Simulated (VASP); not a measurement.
# NaCl (P6_3/mmc) in VASP: a series of runs, part 2 of 2

VASP 6.6.1. Earlier steps stand in the parts before.

## Step 3: Relaxation of cell and atoms, PBE (species swapped into the LiI type (P6_3mc, No. 186))

The input, INCAR:

```
SYSTEM = NaCl
ALGO = Fast
EDIFF = 1E-6
EDIFFG = -0.01
ENCUT = 600
GGA = PE
IBRION = 2
ISIF = 3
ISMEAR = 0
LASPH = .TRUE.
LCHARG = .FALSE.
LREAL = .FALSE.
LWAVE = .FALSE.
NELM = 100
NSW = 100
PREC = Accurate
SIGMA = 0.02
```

The input, KPOINTS:

```
k-points
0
G
  6 6 4
  0 0 0
```

The input, POSCAR:

```
NaCl
1.0
    4.3335781200      0.0000000000      0.0000000000
   -2.1667890600      3.7529887400      0.0000000000
    0.0000000000      0.0000000000      6.9539302600
Na Cl
2 2
Direct
    0.3333333300      0.6666666700      0.9968416700
    0.6666666700      0.3333333300      0.4968416700
    0.3333333300      0.6666666700      0.3781583300
    0.6666666700      0.3333333300      0.8781583300
```

Potentials or basis: VASP PAW PBE potentials, release 64 (Na_pv, Cl).

Started as:

```sh
$ cat potpaw_PBE.64/Na_pv/POTCAR potpaw_PBE.64/Cl/POTCAR > POTCAR
$ mpirun -np 1 vasp_std > vasp.out
```

OUTCAR:

```text
SYSTEM = NaCl
   EDIFF = 1E-6
   EDIFFG = -0.01
   ENCUT = 600
   GGA = PE
   IBRION = 2
   ISIF = 3
   ISMEAR = 0
   LASPH = .TRUE.
   LREAL = .FALSE.
   NELM = 100
   NSW = 100
   PREC = Accurate

 ion  position               nearest neighbor table
   1  0.333  0.667  0.997-   4 2.63   4 2.63   4 2.63   3 2.65
   2  0.667  0.333  0.497-   3 2.63   3 2.63   3 2.63   4 2.65
   3  0.333  0.667  0.378-   2 2.63   2 2.63   2 2.63   1 2.65
   4  0.667  0.333  0.878-   1 2.63   1 2.63   1 2.63   2 2.65

  LATTYP: Found a hexagonal cell.
 ALAT       =     4.3335781200
 C/A-ratio  =     1.6046624908

  Lattice vectors:

 A1 = (   4.3335781200,   0.0000000000,   0.0000000000)
 A2 = (  -2.1667890600,   3.7529887400,   0.0000000000)
 A3 = (   0.0000000000,   0.0000000000,   6.9539302600)

Analysis of symmetry for initial positions (statically):
=====================================================================
 Subroutine PRICEL returns:
 Original cell was already a primitive cell.

 Routine SETGRP: Setting up the symmetry group for a
 hexagonal supercell.

 Subroutine GETGRP returns: Found 12 space group operations
 (whereof  6 operations were pure point group operations)
 out of a pool of 24 trial point group operations.

The static configuration has the point symmetry C_3v.
 The point group associated with its full space group is C_6v.

Analysis of symmetry for dynamics (positions and initial velocities):
=====================================================================
 Subroutine PRICEL returns:
 Original cell was already a primitive cell.

 Routine SETGRP: Setting up the symmetry group for a
 hexagonal supercell.

 Subroutine GETGRP returns: Found 12 space group operations
 (whereof  6 operations were pure point group operations)
 out of a pool of 24 trial point group operations.

The dynamic configuration has the point symmetry C_3v.
 The point group associated with its full space group is C_6v.

 Subroutine INISYM returns: Found 12 space group operations
 (whereof  6 operations are pure point group operations),
 and found     1 'primitive' translations

----------------------------------------------------------------------------------------

                                     Primitive cell

  volume of cell :     113.0978

  direct lattice vectors                    reciprocal lattice vectors
     4.333578120  0.000000000  0.000000000     0.230756196  0.133227152  0.000000000
    -2.166789060  3.752988740  0.000000000     0.000000000  0.266454303  0.000000000
     0.000000000  0.000000000  6.953930260     0.000000000  0.000000000  0.143803570

  length of vectors
     4.333578120  4.333578119  6.953930260     0.266454303  0.266454303  0.143803570

  position of ions in fractional coordinates (direct lattice)
     0.333333330  0.666666670  0.996841670
     0.666666670  0.333333330  0.496841670
     0.333333330  0.666666670  0.378158330
     0.666666670  0.333333330  0.878158330

  ion indices of the primitive-cell ions
   primitive index   ion index
                 1           1
                 2           2
                 3           3
                 4           4

----------------------------------------------------------------------------------------
[... 31 lines left out ...]
  0.166667  0.166667  0.000000      6.000000
  0.333333  0.166667  0.000000     12.000000
[... 13 lines left out ...]
  0.333333  0.166667  0.500000     12.000000
  0.333333  0.333333  0.500000      2.000000
   k-points           NKPTS =     21   k-points in BZ     NKDIM =     21   number of bands    NBANDS=     18
   number of dos      NEDOS =    301   number of ions     NIONS =      4
   total plane-waves  NPLWV =  72576
   dimension x,y,z NGX =    36 NGY =   36 NGZ =   56
   dimension x,y,z NGXF=    72 NGYF=   72 NGZF=  112
   ions per type =               2   2
   NGX,Y,Z   is equivalent  to a cutoff of  13.81, 13.81, 13.39 a.u.
   NGXF,Y,Z  is equivalent  to a cutoff of  27.62, 27.62, 26.78 a.u.
 SYSTEM =  NaCl
   PREC   = accura    normal or accurate (medium, high low for compatibility)
   ISTART =      0    job   : 0-new  1-cont  2-samecut
   ICHARG =      2    charge: 1-file 2-atom 10-const
   ISPIN  =      1    spin polarized calculation?
   LNONCOLLINEAR =      F non collinear calculations
   LSORBIT =      F    spin-orbit coupling
   LASPH  =      T    aspherical Exc in radial PAW
   ENCUT  =  600.0 eV  44.10 Ry    6.64 a.u.   8.66  8.66 13.89*2*pi/ulx,y,z
   NELM   =    100;   NELMIN=  2; NELMDL= -5     # of ELM steps
   EDIFF  = 0.1E-05   stopping-criterion for ELM
   LREAL  =      F    real-space projection
   EDIFFG = -.1E-01   stopping-criterion for IOM
   NSW    =    100    number of steps for IOM
   IBRION =      2    ionic relax: 0-MD 1-quasi-New 2-CG
   NFREE  =      1    steps in history (QN), initial steepest desc. (CG)
   ISIF   =      3    stress and relaxation
   ISYM   =      2    0-nonsym 1-usesym 2-fastsym
   POTIM  = 0.5000    time-step for ionic-motion
   TEBEG  =    0.0;   TEEND  =   0.0 temperature during run
   PSTRESS=    0.0 pullay stress
   NELECT =      28.0000    total number of electrons
   NUPDOWN=      -1.0000    fix difference up-down
   EMIN   =  10.00;   EMAX   =-10.00  energy-range for DOS
   EFERMI =   0.00;   METHOD = LEGACY
   ISMEAR =     0;   SIGMA  =   0.02  broadening in eV -4-tet -1-fermi 0-gaus
   EFERMI_NEDOS =   21; number of points for ismear=-14 and -15
   IALGO  =     68    algorithm
   IMIX   =      4    mixing-type and parameters
     AMIX     =   0.40;   BMIX     =  1.00
     AMIX_MAG =   1.60;   BMIX_MAG =  1.00
  volume/ion in A,a.u.               =      28.27       190.81
  Fermi-wavevector in a.u.,A,eV,Ry     =   1.027960  1.942562 14.377293  1.056701
  Thomas-Fermi vector in A             =   2.161932
   LORBIT       =      0    0 simple, 1 ext, 2 COOP (PROOUT), +10 PAW based schemes
   GGA     = PE    functional components
   LHFCALC =     F    Hartree Fock is set to
   AEXX    =    0.0000 exact exchange contribution
   IVDW    =     0    specifies the selected vdW correction
   LEPSILON=     F    determine dielectric tensor
   LRPA    =     F    only Hartree local field effects (RPA)
 conjugate gradient relaxation of ions
 non-spin polarized calculation
 RMM-DIIS sequential band-by-band and
 Gauss-broadening in eV      SIGMA  =   0.02
  energy-cutoff  :      600.00
  volume of cell :      113.10
 maximum number of plane-waves:      3807
 NGX is ok and might be reduce to    36
   NGX = 17   NGY = 17   NGZ = 27

--------------------------------------- Ionic step        1  -------------------------------------------

 number of electron      27.9999987 magnetization

 Free energy of the ion-electron system (eV)
  ---------------------------------------------------
  ext. energy  EPLUGINS =         0.00000000
  ---------------------------------------------------
  free energy    TOTEN  =       -13.27169559 eV

  energy without entropy =      -13.27169559  energy(sigma->0) =      -13.27169559

------------------------ aborting loop because EDIFF is reached ----------------------------------------

  FORCE on cell =-STRESS in cart. coord.  units (eV):
  Direction    XX          YY          ZZ          XY          YZ          ZX
  --------------------------------------------------------------------------------------
  -------------------------------------------------------------------------------------
  Total        1.2378576      1.2378576      0.9034061      0.0000000     -0.0000000      0.0000000
  in kB       17.5358592     17.5358592     12.7979202      0.0000000     -0.0000000      0.0000000
  external PRESSURE =      15.9565462 kB  Pullay stress =       0.0000000 kB
[... 95 lines left out ...]
  FREE ENERGIE OF THE ION-ELECTRON SYSTEM (eV)
  ---------------------------------------------------
  free  energy   TOTEN  =       -13.3140905908 eV

  energy  without entropy=      -13.3140905908  energy(sigma->0) =      -13.31409059

[... ionic steps 4 to 26 ...]

--------------------------------------- Ionic step       27  -------------------------------------------

 number of electron      27.9999998 magnetization

------------------------ aborting loop because EDIFF is reached ----------------------------------------
[... 71 lines left out ...]
--------------------------------------- Ionic step       29  -------------------------------------------

 number of electron      28.0000019 magnetization

 Free energy of the ion-electron system (eV)
  ---------------------------------------------------
  ext. energy  EPLUGINS =         0.00000000
  ---------------------------------------------------
  free energy    TOTEN  =       -13.43062718 eV

  energy without entropy =      -13.43062718  energy(sigma->0) =      -13.43062718

 E-fermi :  -1.6928     XC(G=0):  -7.0673

 val. band max:       -1.8669999538   @ k =   0.0000   0.0000   0.0000
 cond. band min:       2.8733693043   @ k =   0.0000   0.0000   0.0000
 fundamental gap:      4.7403692581
 Fermi energy:        -1.6927594315

 k-point     1 :       0.0000    0.0000    0.0000
  band No.  band energies     occupation
      1     -22.8098      2.00000
      2     -22.8098      2.00000
      3     -22.8090      2.00000
      4     -22.8033      2.00000
      5     -22.8033      2.00000
      6     -22.7920      2.00000
[... 461 lines left out ...]
  FREE ENERGIE OF THE ION-ELECTRON SYSTEM (eV)
  ---------------------------------------------------
  free  energy   TOTEN  =       -13.4306271774 eV

  energy  without entropy=      -13.4306271774  energy(sigma->0) =      -13.43062718

 reached required accuracy - stopping structural energy minimisation
```

OSZICAR:

```text
N       E                     dE             d eps       ncg     rms          rms(c)
DAV:   1     0.275116164970E+03    0.27512E+03   -0.14859E+04   772   0.168E+03
DAV:   2     0.175611061611E+02   -0.25756E+03   -0.25012E+03   936   0.390E+02
DAV:   3    -0.129394727024E+02   -0.30501E+02   -0.29958E+02   852   0.135E+02
[... 331 lines left out ...]
RMM:   4    -0.134306746508E+02   -0.69887E-04   -0.27430E-03   931   0.511E-01    0.831E-02
RMM:   5    -0.134306315612E+02    0.43090E-04   -0.46377E-04   781   0.203E-01    0.295E-02
RMM:   6    -0.134306255370E+02    0.60243E-05   -0.14114E-04   910   0.107E-01    0.916E-03
RMM:   7    -0.134306263668E+02   -0.82983E-06   -0.22584E-05   850   0.434E-02    0.702E-03
RMM:   8    -0.134306271774E+02   -0.81060E-06   -0.58109E-06   715   0.247E-02
  29 F= -.13430627E+02 E0= -.13430627E+02  d E =-.110753E-02
```

CONTCAR:

```text
NaCl
   1.00000000000000
     4.7729340059047791    0.0000000000000000    0.0000000000000001
    -2.3864670029523904    4.1334820981145723   -0.0000000000000000
     0.0000000000000000   -0.0000000000000000    5.6692581455644504
  Na              Cl
     2     2
Direct
     0.3333333300000021    0.6666666699999979    0.9382883118849521
     0.6666666699999979    0.3333333300000021    0.4382883118849523
     0.3333333300000021    0.6666666699999979    0.4367116881150477
     0.6666666699999979    0.3333333300000021    0.9367116881150480

  0.00000000E+00  0.00000000E+00  0.00000000E+00
  0.00000000E+00  0.00000000E+00  0.00000000E+00
  0.00000000E+00  0.00000000E+00  0.00000000E+00
  0.00000000E+00  0.00000000E+00  0.00000000E+00
```

It took 7 min on 1 thread of Intel Xeon 6975P-C (Granite Rapids), shared host; peak memory 0.28 GiB.

Results:

```yaml
Free_energy: -13.4306 eV
Relaxed_volume: 27.96 Å³/atom
Relaxed_cell: a = 4.773 Å, b = 4.773 Å, c = 5.669 Å, α = 90.00°, β = 90.00°, γ = 120.00°
Space_group_after_relaxing_to_0.05_Å: P6_3/mmc (No. 194)
Energy_gained_by_relaxing: 39.7 meV/atom
Ionic_steps: 29
Pressure_after_relaxing: 0.0 GPa
Largest_force_after_relaxing: 0.009 eV/Å
Band_gap_on_the_k_mesh: 4.74 eV, direct
```

Forces on the atoms (eV/Å):
```
Na   0.000  0.000 -0.009
Na   0.000  0.000 -0.009
Cl   0.000  0.000  0.009
Cl   0.000  0.000  0.009
```

The path:
```tsv
step	energy change (eV)	largest force (eV/Å)	pressure (GPa)	volume (Å³)
1	0.0000	0.0004	1.60	113.10
2	-0.0330	0.0135	0.71	117.77
3	-0.0424	0.0206	0.07	121.95
4	-0.0424	0.0212	-0.06	122.45
5	-0.0424	0.0210	0.00	122.24
6	-0.0426	0.0216	-0.01	122.23
7	-0.0431	0.0214	0.00	122.19
8	-0.0440	0.0235	-0.01	122.11
9	-0.0453	0.0288	-0.02	121.93
10	-0.0465	0.0419	-0.04	121.52
11	-0.0469	0.0348	0.00	121.43
12	-0.0478	0.0206	-0.01	121.17
13	-0.0487	0.0064	0.01	120.65
14	-0.0488	0.0107	-0.01	120.53
15	-0.0487	0.0219	0.00	120.29
16	-0.0490	0.0250	0.04	120.16
17	-0.0500	0.0245	0.02	119.74
18	-0.0535	0.0214	0.01	118.89
19	-0.0685	0.0033	-0.03	117.11
20	-0.1334	0.0638	-0.08	113.18
21	0.7094	2.2964	5.78	103.81
22	-0.1258	0.1185	0.03	112.85
23	-0.1322	0.0954	0.82	108.57
24	-0.1459	0.1130	0.19	111.35
25	-0.1535	0.0541	0.38	109.98
26	-0.1536	0.0691	0.34	110.22
27	-0.1537	0.0123	-0.50	114.94
28	-0.1578	0.0366	-0.10	112.54
29	-0.1589	0.0095	0.02	111.85
```

Final structure:
```yaml
crystal:
  lattice:
    - [4.77293, 0.00000, 0.00000]
    - [-2.38647, 4.13348, 0.00000]
    - [0.00000, 0.00000, 5.66926]
  atoms:
    - { symbol: Na, position: [0.33333, 0.66667, 0.93829] }
    - { symbol: Na, position: [0.66667, 0.33333, 0.43829] }
    - { symbol: Cl, position: [0.33333, 0.66667, 0.43671] }
    - { symbol: Cl, position: [0.66667, 0.33333, 0.93671] }
```
